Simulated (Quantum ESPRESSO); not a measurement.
Crystal: TePd.

```
CELL_PARAMETERS angstrom
3.63109 0.00000 0.00000
0.00000 3.63109 0.00000
0.00000 0.00000 3.63109
ATOMIC_POSITIONS crystal
Pd 0.00000 0.00000 0.00000
Te 0.50000 0.50000 0.50000
```

Measurements of this composition are mostly on another form, of space group No. 194.

Base run:

- Program: Quantum ESPRESSO 7.5
- Functional: PBE
- Potentials or basis: SSSP 1.3 efficiency PBE
- Cutoff: 816 eV
- Density cutoff: 5987 eV
- k mesh: 7 × 7 × 7
- Occupations: fermi-dirac, width 0.05 eV
- Spin: no spin polarisation
- Hubbard terms: Pd d U = 8 eV

Its results: band gap on the k mesh none (metal or under the smearing width); pressure -8.4 GPa.

Problem. The run is repeated on the same cell with these changes: hubbard terms from Pd d U = 8 eV to Pd d U = 5 eV. What comes out?

Solution. Band gap on the k mesh none (metal or under the smearing width); pressure -9.4 GPa.

Caveats: U without spin polarisation on a metal has little footing; the U is typed as a test and isn't derived for this compound.

Not every run made on this cell is shown here.

Time and hardware: of two timed runs behind this (PBE+U single point; inputs of 2 atoms), the shorter needed 20 s of wall time and the longer 23 s, on one thread of Arm Neoverse V2. Launch command: `OMP_NUM_THREADS=1 pw.x -in pw.in > pw.out`. The hosts were shared with other jobs.
